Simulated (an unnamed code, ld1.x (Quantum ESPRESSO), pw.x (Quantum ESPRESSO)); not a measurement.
# N: does the ultrasoft potential hold in the solid?

N (Z = 7), ultrasoft, made with ld1.x (Quantum ESPRESSO) 7.5 (PBEsol, scalar-relativistic). Core [He], reference 2s1.75 2p3.25. Waves: 2s (bound): rcut 0.75, rcutus 1.05 bohr; 2s channel at 0.2 Ry: rcut 0.75, rcutus 1.05 bohr; 2p (bound): rcut 1.70, rcutus 2.05 bohr; 2p channel at 4.8 Ry: rcut 1.70, rcutus 2.05 bohr. Local part: all-electron potential smoothed inside 1.10 bohr (lloc = -1). Core correction: Bessel-smoothed model core inside 1.05 bohr. Augmentation charge: PSQ, inside the norm-conserving radii.

Atomic tests: cutoffs needed: 15 Ry and 30 Ry (the cutoffs (Ry, on a coarse ladder) from which the occupation-weighted sum of valence levels, in a spherical-Bessel basis at the reference potential, stays within 10 and 1 mRy of its value at 400 Ry); ghost test: no extra level below or beside the all-electron valence levels (s, p, d, f tested) (spherical-Bessel basis up to 400 Ry, 20 bohr box); largest excitation error: +716 meV (all-electron minus pseudo) for 2s1 2p0, out of 7 test configurations.

Crystal test: bcc N in pw.x 7.5, no spin, 18³ k-points, Fermi–Dirac smearing 0.01 Ry, cutoffs 40/520 Ry. The reference is all-electron LAPW (unnamed code) with the same functional, mesh and smearing; V0 and B0 come from Birch–Murnaghan fits to the pressures at five volumes. Errors are pseudo minus all-electron; Δ is the rms difference of the E(V) curves that follow from these fits, minima aligned, over ±6 % about the mean V0. Mesh and smearing are coarse, so the numbers serve the comparison and aren't converged zero-temperature values; the lattice is a test structure that the element need not adopt. Spin polarisation is left out.

```
V (Å³/atom)  P all-electron (GPa)  P pseudo (GPa)
      6.552                 11.27            9.96
      6.725                  4.87            3.66
      6.897                 -0.77           -1.85
      7.069                 -5.74           -6.73
      7.242                -10.12          -11.03
```

All-electron: a0 = 2.395 Å (V0 = 6.87 Å³/atom), B0 = 214.6 GPa.

Pseudopotential: mean pressure error (GPa): -1.10; a0 (Å): 2.391; a0 error (%): -0.17; B0 error (%): +0.2; Δ (meV/atom): 1.7. The largest radius (2.05 bohr) exceeds half the bond length (1.96 bohr), so the spheres overlap, which is one possible source of error among others.

Q: At the middle volume, how do free energy and pressure move when the wave cutoff is lowered (ecutrho held at 520 Ry)?

A:

| cutoff (Ry) | shift of F (meV/atom) | shift of P (GPa) |
| --- | --- | --- |
| 18 | +58.6 | -3.80 |
| 24 | +16.9 | -0.57 |
| 32 | +2.4 | -0.16 |

The run at the middle volume (195 k-points, 7 iterations) took about 4.6 s on one core of a shared host (Intel(R) Xeon(R) Platinum 8488C, 192 threads, 1488 GiB, load 119).
